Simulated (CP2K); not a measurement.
# PBE/SZV on SnSe: a test of settings

Aim: start from a run with usual settings and see what each changed setting does to the results.

Computed with CP2K 2026.2 (PBE/SZV, atoms fixed, no spin polarisation, unless a step's input says otherwise).

## Step 1: The starting structure

The structure is hexagonal, space group P6_3mc (No. 186). The conventional cell has a = 5.075 Å, b = 5.075 Å, c = 6.174 Å, α = 90.00°, β = 90.00°, γ = 120.00°. Around Sn (site symmetry 3m) lie 4 Se at 2.80 to 2.94 Å. Se (site symmetry 3m) has 4 Sn at 2.80 to 2.94 Å as nearest neighbours.

Structure file:

```cif
data_structure
_symmetry_space_group_name_H-M 'P6_3mc'
_symmetry_Int_Tables_number 186
_cell_length_a 5.0748
_cell_length_b 5.0748
_cell_length_c 6.1737
_cell_angle_alpha 90.000
_cell_angle_beta 90.000
_cell_angle_gamma 120.000
_cell_volume 137.69
loop_
_atom_site_label
_atom_site_type_symbol
_atom_site_symmetry_multiplicity
_atom_site_Wyckoff_symbol
_atom_site_fract_x
_atom_site_fract_y
_atom_site_fract_z
_atom_site_occupancy
Sn1 Sn 2 b 0.33333 0.66667 0.96086 1
Se1 Se 2 b 0.33333 0.66667 0.41414 1
```

The structure type (wurtzite) is imposed and need not be the compound's stable one.

## Step 2: The reference run

A small atomic basis brings errors of its own in gap and pressure, and the grid adds noise to the pressure.

Input file run.inp:

```
&GLOBAL
 PROJECT run
 RUN_TYPE ENERGY_FORCE
 PRINT_LEVEL LOW
&END GLOBAL
&FORCE_EVAL
 METHOD QS
 STRESS_TENSOR ANALYTICAL
 &DFT
  BASIS_SET_FILE_NAME BASIS_MOLOPT
  POTENTIAL_FILE_NAME GTH_POTENTIALS
  &QS
   EXTRAPOLATION USE_GUESS
  &END QS
  &MGRID
   CUTOFF 350
   REL_CUTOFF 50
  &END MGRID
  &XC
   &XC_FUNCTIONAL PBE
   &END XC_FUNCTIONAL
  &END XC
  &KPOINTS
   SCHEME MONKHORST-PACK 5 5 3
   SYMMETRY F
   FULL_GRID F
  &END KPOINTS
  &SCF
   ADDED_MOS 10
   EPS_SCF 1e-6
   MAX_SCF 80
   &DIAGONALIZATION
   &END DIAGONALIZATION
   &MIXING
    METHOD BROYDEN_MIXING
    ALPHA 0.3
   &END MIXING
   &SMEAR
    METHOD FERMI_DIRAC
    ELECTRONIC_TEMPERATURE [K] 232
   &END SMEAR
   &PRINT
    &ITERATION_INFO
    &END ITERATION_INFO
   &END PRINT
  &END SCF
  &PRINT
   &BAND_STRUCTURE
    FILE_NAME bands.bs
    ADDED_MOS 6
    &KPOINT_SET
     UNITS B_VECTOR
     SPECIAL_POINT 0.00000000 0.00000000 0.00000000
     NPOINTS 0
    &END KPOINT_SET
    &KPOINT_SET
     UNITS B_VECTOR
     SPECIAL_POINT 0.50000000 0.00000000 0.00000000
     NPOINTS 0
    &END KPOINT_SET
    &KPOINT_SET
     UNITS B_VECTOR
     SPECIAL_POINT 0.33333333 0.33333333 0.00000000
     NPOINTS 0
    &END KPOINT_SET
    &KPOINT_SET
     UNITS B_VECTOR
     SPECIAL_POINT 0.00000000 0.00000000 0.50000000
     NPOINTS 0
    &END KPOINT_SET
    &KPOINT_SET
     UNITS B_VECTOR
     SPECIAL_POINT 0.50000000 0.00000000 0.50000000
     NPOINTS 0
    &END KPOINT_SET
    &KPOINT_SET
     UNITS B_VECTOR
     SPECIAL_POINT 0.33333333 0.33333333 0.50000000
     NPOINTS 0
    &END KPOINT_SET
    &KPOINT_SET
     UNITS B_VECTOR
     SPECIAL_POINT 0.28125000 0.28125000 -0.50000000
     NPOINTS 0
    &END KPOINT_SET
   &END BAND_STRUCTURE
  &END PRINT
 &END DFT
 &SUBSYS
  &CELL
   A 5.07477814 0.00000000 0.00000000
   B -2.53738907 4.39488679 0.00000000
   C -0.00000000 -0.00000000 6.17367571
  &END CELL
  &COORD
   SCALED
   Sn 0.33333333 0.66666667 -0.03913563
   Sn 0.66666667 0.33333333 0.46086437
   Se 0.33333333 0.66666667 0.41413563
   Se 0.66666667 0.33333333 0.91413563
  &END COORD
  &KIND Sn
   BASIS_SET SZV-MOLOPT-SR-GTH
   POTENTIAL GTH-PBE
  &END KIND
  &KIND Se
   BASIS_SET SZV-MOLOPT-SR-GTH
   POTENTIAL GTH-PBE
  &END KIND
 &END SUBSYS
 &PRINT
  &STRESS_TENSOR
  &END STRESS_TENSOR
  &FORCES
  &END FORCES
 &END PRINT
&END FORCE_EVAL
```

Command:

```console
> cp2k.psmp -i run.inp
```

Output (excerpt; [...] marks lines left out):

```text
[...]
 CP2K| version string:                                       CP2K version 2026.2
[...]
                             - Atoms:                                          4
[...]
                             - Spherical basis functions:                     16
[...]
 Number of electrons:                                                         20
[...]
     1 NoMix/Diag. 0.30E+00    0.2     0.48652618       -25.6383205919 -2.56E+01
[...]
    10 Broy./Diag. 0.30E+00    0.3     0.00000080       -25.8080383745  4.24E-06
  *** SCF run converged in    10 steps ***
[...]
  Overlap energy of the core charge distribution:               0.00000000026558
  Self energy of the core charge distribution:                -54.74586333307349
  Core Hamiltonian energy:                                     12.67948438275442
  Hartree energy:                                              22.49988840079484
  Exchange-correlation energy:                                 -6.24154782520393
  Electronic entropic energy:                                  -0.00000000000000
  Fermi energy:                                                 0.14182859024793
  Total energy:                                               -25.80803837446258
  Total energy (extrapolated to T->0):                        -25.80803837446258
[...]
 ENERGY| Total FORCE_EVAL ( QS ) energy [hartree]            -25.808070345208627
 FORCES| Atomic forces [hartree/bohr]
 FORCES|   Atom     x               y               z               |f|
 FORCES|      1  4.15254050E-09  1.05750521E-07 -7.01424653E-03   7.01424653E-03
 FORCES|      2 -4.15238500E-09 -1.00286117E-07 -7.01424582E-03   7.01424582E-03
 FORCES|      3  6.00465449E-09  1.28125601E-07  7.01786626E-03   7.01786626E-03
 FORCES|      4 -6.00471312E-09 -1.33589040E-07  7.01784125E-03   7.01784125E-03
 FORCES| Sum     9.68736892E-14  9.66028175E-13  7.21516211E-06
 FORCES| Total atomic force                                       7.21516211E-06
 STRESS| Analytical stress tensor [bar]
 STRESS|                        x                   y                   z
 STRESS|      x        4.37178028092E+04  -1.92667989051E-03   5.58257163730E-08
 STRESS|      y       -1.92667989051E-03   4.37173039387E+04  -9.68881174005E-03
 STRESS|      z        5.58257163730E-08  -9.68881174005E-03   4.60203139625E+04
 STRESS| 1/3 Trace                                             4.44851402368E+04
 STRESS| Determinant                                           8.79551502975E+13
[...]
```

Run time: 3.6 s. Hardware: 2 threads of Arm Neoverse V2, shared host; peak memory 0.28 GiB.

Gap 0.96 eV; pressure 4.4 GPa.

## Step 3: Change: KPOINTS = 7x7x7

run.inp, as its differences from that of step 2:

```diff
@@ -23,3 +23,3 @@
   &KPOINTS
-   SCHEME MONKHORST-PACK 5 5 3
+   SCHEME MONKHORST-PACK 7 7 7
    SYMMETRY F
```

Command:

```console
> cp2k.psmp -i run.inp
```

Output (excerpt; [...] marks lines left out):

```text
[...]
 CP2K| version string:                                       CP2K version 2026.2
[...]
                             - Atoms:                                          4
[...]
                             - Spherical basis functions:                     16
[...]
 Number of electrons:                                                         20
[...]
     1 NoMix/Diag. 0.30E+00    0.3     0.48585228       -25.6383205919 -2.56E+01
[...]
    13 Broy./Diag. 0.30E+00    0.4     0.00000011       -25.8053360134 -3.93E-06
  *** SCF run converged in    13 steps ***
[...]
  Overlap energy of the core charge distribution:               0.00000000026558
  Self energy of the core charge distribution:                -54.74586333307349
  Core Hamiltonian energy:                                     12.68996628880024
  Hartree energy:                                              22.49434469791417
  Exchange-correlation energy:                                 -6.24378366729092
  Electronic entropic energy:                                  -0.00000000000000
  Fermi energy:                                                 0.15547220513107
  Total energy:                                               -25.80533601338442
  Total energy (extrapolated to T->0):                        -25.80533601338442
[...]
 ENERGY| Total FORCE_EVAL ( QS ) energy [hartree]            -25.805340210025463
 FORCES| Atomic forces [hartree/bohr]
 FORCES|   Atom     x               y               z               |f|
 FORCES|      1  4.09004407E-09  1.05390750E-07 -5.30970368E-03   5.30970368E-03
 FORCES|      2 -4.08989542E-09 -1.07439263E-07 -5.30969894E-03   5.30969894E-03
 FORCES|      3  5.74578623E-09  1.39493567E-07  5.31523550E-03   5.31523550E-03
 FORCES|      4 -5.74585163E-09 -1.37442077E-07  5.31521409E-03   5.31521410E-03
 FORCES| Sum     8.32619159E-14  2.97629802E-12  1.10469762E-05
 FORCES| Total atomic force                                       1.10469762E-05
[...]
```

Wall time 6.4 s (2 threads of Arm Neoverse V2, shared host); peak memory 0.28 GiB.

Against the reference run the gap moves by 0.00 eV and the energy by +18.6 meV/atom.

## Step 4: Change: XC_FUNCTIONAL = PADE

run.inp, as its differences from that of step 3:

```diff
@@ -19,3 +19,3 @@
   &XC
-   &XC_FUNCTIONAL PBE
+   &XC_FUNCTIONAL PADE
    &END XC_FUNCTIONAL
@@ -23,3 +23,3 @@
   &KPOINTS
-   SCHEME MONKHORST-PACK 7 7 7
+   SCHEME MONKHORST-PACK 5 5 3
    SYMMETRY F
```

Command:

```console
> cp2k.psmp -i run.inp
```

Output (excerpt; [...] marks lines left out):

```text
[...]
 CP2K| version string:                                       CP2K version 2026.2
[...]
                             - Atoms:                                          4
[...]
                             - Spherical basis functions:                     16
[...]
 Number of electrons:                                                         20
[...]
     1 NoMix/Diag. 0.30E+00    0.1     0.49242850       -25.5513688439 -2.56E+01
[...]
    13 Broy./Diag. 0.30E+00    0.2     0.00000012       -25.7234495533 -2.74E-06
  *** SCF run converged in    13 steps ***
[...]
  Overlap energy of the core charge distribution:               0.00000000026558
  Self energy of the core charge distribution:                -54.74586333307349
  Core Hamiltonian energy:                                     12.64742086710828
  Hartree energy:                                              22.52345517492091
  Exchange-correlation energy:                                 -6.14846226247313
  Electronic entropic energy:                                  -0.00000000000000
  Fermi energy:                                                 0.14557013673621
  Total energy:                                               -25.72344955325185
  Total energy (extrapolated to T->0):                        -25.72344955325185
[...]
 ENERGY| Total FORCE_EVAL ( QS ) energy [hartree]            -25.723451790405971
 FORCES| Atomic forces [hartree/bohr]
 FORCES|   Atom     x               y               z               |f|
 FORCES|      1  4.78283088E-09  1.10746794E-07 -8.09715368E-03   8.09715368E-03
 FORCES|      2 -4.78283825E-09 -1.03787556E-07 -8.09715328E-03   8.09715328E-03
 FORCES|      3  4.44668165E-09  1.34339997E-07  8.09717625E-03   8.09717625E-03
 FORCES|      4 -4.44667942E-09 -1.41299227E-07  8.09715490E-03   8.09715490E-03
 FORCES| Sum    -5.13773456E-15  7.82253112E-15  2.41990352E-08
 FORCES| Total atomic force                                       2.41990352E-08
[...]
```

Run time: 3.8 s. Hardware: 2 threads of Arm Neoverse V2, shared host; peak memory 0.27 GiB.

Totals of another method or basis aren't compared here.

## Step 5: Change: ELECTRONIC_TEMPERATURE = 50

run.inp, as its differences from that of step 4:

```diff
@@ -19,3 +19,3 @@
   &XC
-   &XC_FUNCTIONAL PADE
+   &XC_FUNCTIONAL PBE
    &END XC_FUNCTIONAL
@@ -39,3 +39,3 @@
     METHOD FERMI_DIRAC
-    ELECTRONIC_TEMPERATURE [K] 232
+    ELECTRONIC_TEMPERATURE [K] 50
    &END SMEAR
```

Command:

```console
> cp2k.psmp -i run.inp
```

Output (excerpt; [...] marks lines left out):

```text
[...]
 CP2K| version string:                                       CP2K version 2026.2
[...]
                             - Atoms:                                          4
[...]
                             - Spherical basis functions:                     16
[...]
 Number of electrons:                                                         20
[...]
     1 NoMix/Diag. 0.30E+00    0.2     0.48652618       -25.6383205919 -2.56E+01
[...]
    10 Broy./Diag. 0.30E+00    0.3     0.00000080       -25.8080383745  4.24E-06
  *** SCF run converged in    10 steps ***
[...]
  Overlap energy of the core charge distribution:               0.00000000026558
  Self energy of the core charge distribution:                -54.74586333307349
  Core Hamiltonian energy:                                     12.67948438275443
  Hartree energy:                                              22.49988840079483
  Exchange-correlation energy:                                 -6.24154782520394
  Electronic entropic energy:                                  -0.00000000000000
  Fermi energy:                                                 0.14182859024793
  Total energy:                                               -25.80803837446258
  Total energy (extrapolated to T->0):                        -25.80803837446258
[...]
 ENERGY| Total FORCE_EVAL ( QS ) energy [hartree]            -25.808070345208627
 FORCES| Atomic forces [hartree/bohr]
 FORCES|   Atom     x               y               z               |f|
 FORCES|      1  4.15254049E-09  1.05750521E-07 -7.01424653E-03   7.01424653E-03
 FORCES|      2 -4.15238479E-09 -1.00286117E-07 -7.01424582E-03   7.01424582E-03
 FORCES|      3  6.00465546E-09  1.28125601E-07  7.01786626E-03   7.01786626E-03
 FORCES|      4 -6.00471329E-09 -1.33589040E-07  7.01784125E-03   7.01784125E-03
 FORCES| Sum     9.78645762E-14  9.65655941E-13  7.21516210E-06
 FORCES| Total atomic force                                       7.21516210E-06
[...]
```

Run time: 3.4 s. Hardware: 2 threads of Arm Neoverse V2, shared host; peak memory 0.28 GiB.

Against the reference run the gap moves by 0.00 eV and the energy by 0.0 meV/atom.

## Step 6: Change: XC_FUNCTIONAL = OLYP

run.inp, as its differences from that of step 5:

```diff
@@ -19,3 +19,3 @@
   &XC
-   &XC_FUNCTIONAL PBE
+   &XC_FUNCTIONAL OLYP
    &END XC_FUNCTIONAL
@@ -39,3 +39,3 @@
     METHOD FERMI_DIRAC
-    ELECTRONIC_TEMPERATURE [K] 50
+    ELECTRONIC_TEMPERATURE [K] 232
    &END SMEAR
```

Command:

```console
> cp2k.psmp -i run.inp
```

Output (excerpt; [...] marks lines left out):

```text
[...]
 CP2K| version string:                                       CP2K version 2026.2
[...]
                             - Atoms:                                          4
[...]
                             - Spherical basis functions:                     16
[...]
 Number of electrons:                                                         20
[...]
     1 NoMix/Diag. 0.30E+00    0.2     0.48004417       -25.5597740096 -2.56E+01
[...]
    10 Broy./Diag. 0.30E+00    0.2     0.00000065       -25.7303199720  7.54E-06
  *** SCF run converged in    10 steps ***
[...]
  Overlap energy of the core charge distribution:               0.00000000026558
  Self energy of the core charge distribution:                -54.74586333307349
  Core Hamiltonian energy:                                     12.71592514697876
  Hartree energy:                                              22.47417427492554
  Exchange-correlation energy:                                 -6.17455606111797
  Electronic entropic energy:                                  -0.00000000000000
  Fermi energy:                                                 0.14546272258321
  Total energy:                                               -25.73031997202158
  Total energy (extrapolated to T->0):                        -25.73031997202158
[...]
 ENERGY| Total FORCE_EVAL ( QS ) energy [hartree]            -25.730342516445560
 FORCES| Atomic forces [hartree/bohr]
 FORCES|   Atom     x               y               z               |f|
 FORCES|      1  6.00744765E-09  9.78854793E-08 -4.97240927E-03   4.97240927E-03
 FORCES|      2 -6.00700586E-09 -9.44683437E-08 -4.97240539E-03   4.97240539E-03
 FORCES|      3  3.73566291E-09  1.23482948E-07  5.01198361E-03   5.01198361E-03
 FORCES|      4 -3.73622310E-09 -1.26896646E-07  5.01195231E-03   5.01195231E-03
 FORCES| Sum    -1.18406882E-13  3.43754481E-12  7.91212607E-05
 FORCES| Total atomic force                                       7.91212607E-05
[...]
```

Wall time 3.1 s (2 threads of Arm Neoverse V2, shared host); peak memory 0.28 GiB.

Totals of another method or basis aren't compared here.

## Step 7: Change: CUTOFF = 280

run.inp, as its differences from that of step 6:

```diff
@@ -15,3 +15,3 @@
   &MGRID
-   CUTOFF 350
+   CUTOFF 280
    REL_CUTOFF 50
@@ -19,3 +19,3 @@
   &XC
-   &XC_FUNCTIONAL OLYP
+   &XC_FUNCTIONAL PBE
    &END XC_FUNCTIONAL
```

Command:

```console
> cp2k.psmp -i run.inp
```

Output (excerpt; [...] marks lines left out):

```text
[...]
 CP2K| version string:                                       CP2K version 2026.2
[...]
                             - Atoms:                                          4
[...]
                             - Spherical basis functions:                     16
[...]
 Number of electrons:                                                         20
[...]
     1 NoMix/Diag. 0.30E+00    0.2     0.48652443       -25.6383226725 -2.56E+01
[...]
    10 Broy./Diag. 0.30E+00    0.2     0.00000079       -25.8080390560  3.69E-06
  *** SCF run converged in    10 steps ***
[...]
  Overlap energy of the core charge distribution:               0.00000000026558
  Self energy of the core charge distribution:                -54.74586333307349
  Core Hamiltonian energy:                                     12.67948725821069
  Hartree energy:                                              22.49988639791993
  Exchange-correlation energy:                                 -6.24154937929568
  Electronic entropic energy:                                  -0.00000000000000
  Fermi energy:                                                 0.14182850086551
  Total energy:                                               -25.80803905597297
  Total energy (extrapolated to T->0):                        -25.80803905597297
[...]
 ENERGY| Total FORCE_EVAL ( QS ) energy [hartree]            -25.808070889752919
 FORCES| Atomic forces [hartree/bohr]
 FORCES|   Atom     x               y               z               |f|
 FORCES|      1 -3.80794675E-09  1.10358326E-07 -7.01769545E-03   7.01769545E-03
 FORCES|      2  3.80795423E-09 -1.04895206E-07 -7.01769526E-03   7.01769526E-03
 FORCES|      3  3.00955382E-09  1.29859264E-07  7.02182563E-03   7.02182563E-03
 FORCES|      4 -3.00949883E-09 -1.35322058E-07  7.02180403E-03   7.02180403E-03
 FORCES| Sum     6.24704400E-14  3.26103017E-13  8.23895459E-06
 FORCES| Total atomic force                                       8.23895459E-06
[...]
```

It took 3 s on 2 threads of Arm Neoverse V2, shared host; peak memory 0.24 GiB.

Against the reference run the gap moves by 0.00 eV and the energy by 0.0 meV/atom.

## Step 8: Change: ALPHA = 1.5

run.inp, as its differences from that of step 7:

```diff
@@ -15,3 +15,3 @@
   &MGRID
-   CUTOFF 280
+   CUTOFF 350
    REL_CUTOFF 50
@@ -35,3 +35,3 @@
     METHOD BROYDEN_MIXING
-    ALPHA 0.3
+    ALPHA 1.5
    &END MIXING
```

Command:

```console
> cp2k.psmp -i run.inp
```

Output (excerpt; [...] marks lines left out):

```text
[...]
 CP2K| version string:                                       CP2K version 2026.2
[...]
                             - Atoms:                                          4
[...]
                             - Spherical basis functions:                     16
[...]
 Number of electrons:                                                         20
[...]
     1 NoMix/Diag. 0.15E+01    0.2     0.48652618       -25.6383205919 -2.56E+01
[...]
    10 Broy./Diag. 0.15E+01    0.3     0.00000011       -25.8080702176  3.21E-06
  *** SCF run converged in    10 steps ***
[...]
  Overlap energy of the core charge distribution:               0.00000000026558
  Self energy of the core charge distribution:                -54.74586333307349
  Core Hamiltonian energy:                                     12.67948509830019
  Hartree energy:                                              22.49985072770106
  Exchange-correlation energy:                                 -6.24154271079527
  Electronic entropic energy:                                  -0.00000000000000
  Fermi energy:                                                 0.14182803547298
  Total energy:                                               -25.80807021760192
  Total energy (extrapolated to T->0):                        -25.80807021760192
[...]
 ENERGY| Total FORCE_EVAL ( QS ) energy [hartree]            -25.808070345212847
 FORCES| Atomic forces [hartree/bohr]
 FORCES|   Atom     x               y               z               |f|
 FORCES|      1  4.15251285E-09  1.05747673E-07 -7.01404427E-03   7.01404427E-03
 FORCES|      2 -4.15235761E-09 -1.00282400E-07 -7.01403971E-03   7.01403971E-03
 FORCES|      3  6.00460407E-09  1.28120679E-07  7.01766419E-03   7.01766419E-03
 FORCES|      4 -6.00466296E-09 -1.33584987E-07  7.01763487E-03   7.01763488E-03
 FORCES| Sum     9.63485965E-14  9.65040346E-13  7.21508576E-06
 FORCES| Total atomic force                                       7.21508576E-06
[...]
```

Run time: 3.4 s. Hardware: 2 threads of Arm Neoverse V2, shared host; peak memory 0.28 GiB.

Against the reference run the gap moves by 0.00 eV and the energy by 0.0 meV/atom.

## Step 9: Results

| change | ends | gap (eV) | energy (meV/atom) | pressure (GPa) | time |
| --- | --- | --- | --- | --- | --- |
| none | converged | 0.96 | 0 | 4.4 | 3.6 s |
| KPOINTS = 7x7x7 | converged | 0.00 | +18.6 | +0.2 | 6.4 s |
| XC_FUNCTIONAL = PADE | converged | -0.07 | – | -1.5 | 3.8 s |
| ELECTRONIC_TEMPERATURE = 50 | converged | 0.00 | 0.0 | 0.0 | 3.4 s |
| XC_FUNCTIONAL = OLYP | converged | +0.09 | – | +0.8 | 3.1 s |
| CUTOFF = 280 | converged | 0.00 | 0.0 | 0.0 | 3 s |
| ALPHA = 1.5 | converged | 0.00 | 0.0 | 0.0 | 3.4 s |

The first row holds values, the others changes from it. Keys are the program's: temperature in eV (tblite) or K (CP2K), cutoffs in Ry, CUTOFP in Å. Among the numerical settings, KPOINTS = 7x7x7 moves the energy most (+18.6 meV/atom). The changed runs test settings; they are no properties of the crystal.
